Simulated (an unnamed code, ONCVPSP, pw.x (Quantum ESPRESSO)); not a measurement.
## Re: does the ONCV potential hold in the solid?

```
Element                 : Re (Z = 75)
Generator               : ONCVPSP 4.0.1.1 (patched build)
Type                    : optimised norm-conserving Vanderbilt (ONCV)
Functional              : PBEsol
Relativity              : scalar-relativistic
Frozen core             : [Kr] 4d10 4f14
Valence charge          : 15
Reference configuration : 5s2 5p6 5d5 6s2
Partial waves           : 5s+6s: rc 1.80 bohr, ncon 4, nbas 7, qcut 8 1/bohr, 2 projectors; 5p: rc 2.00 bohr, ncon 3, nbas 6, qcut 8.7 1/bohr, 2 projectors, debl 1.5 Ha; 5d: rc 1.90 bohr, ncon 4, nbas 8, qcut 5.5 1/bohr, 3 projectors, debl 3.7 Ha
Local potential         : polynomial inside 1.30 bohr (lpopt 5, dvloc0 -1 Ha)
Core correction         : Teter function, fcfact 5.5, rcfact 1.3
```

In the p channel the program set the typed energies aside and used -1.728, 0.250 Ha.

Atomic tests: cutoffs needed: 20 Ha and 32 Ha (the cutoffs (Ha) at which the residual kinetic energy of the hardest occupied pseudo-wave falls to 1 and 0.1 mHa per electron); ghost test: no bound ghost flagged; GHOST(+) flagged for s at 174.8 eV; largest excitation error: -17 meV (all-electron minus pseudo) for 5s2 5p6 5d4 6s0, out of 4 test configurations.

Crystal test: bcc Re in pw.x 7.5, no spin, 15³ k-points, Fermi–Dirac smearing 0.01 Ry, cutoffs 75/300 Ry. The reference is all-electron LAPW (unnamed code) with the same functional, mesh and smearing; V0 and B0 come from Birch–Murnaghan fits to the pressures at five volumes. Errors are pseudo minus all-electron; Δ is the rms difference of the E(V) curves that follow from these fits, minima aligned, over ±6 % about the mean V0. Mesh and smearing are coarse, so the numbers serve the comparison and aren't converged zero-temperature values; the lattice is a test structure that the element need not adopt.

| V (Å³/atom) | P all-electron (GPa) | P pseudo (GPa) |
| --- | --- | --- |
| 13.944 | 22.77 | 16.08 |
| 14.311 | 11.06 | 5.02 |
| 14.678 | 0.85 | -4.65 |
| 15.045 | -8.06 | -13.06 |
| 15.412 | -15.82 | -20.39 |

All-electron: a0 = 3.087 Å (V0 = 14.71 Å³/atom), B0 = 377.2 GPa.

Pseudopotential: mean pressure error (GPa): -5.56; a0 (Å): 3.072; a0 error (%): -0.49; B0 error (%): +1.0; Δ (meV/atom): 18.0.

At the middle volume, how do free energy and pressure move when the wave cutoff is lowered (ecutrho kept at four times it)?

| cutoff (Ry) | shift of F (meV/atom) | shift of P (GPa) |
| --- | --- | --- |
| 34 | +281.2 | -12.43 |
| 45 | +31.9 | -1.82 |
| 60 | +5.2 | +0.21 |

The run at the middle volume (120 k-points, 8 iterations) took about 44 s on one core of a shared host (Neoverse-N1, 64 threads, 124 GiB, load 53).
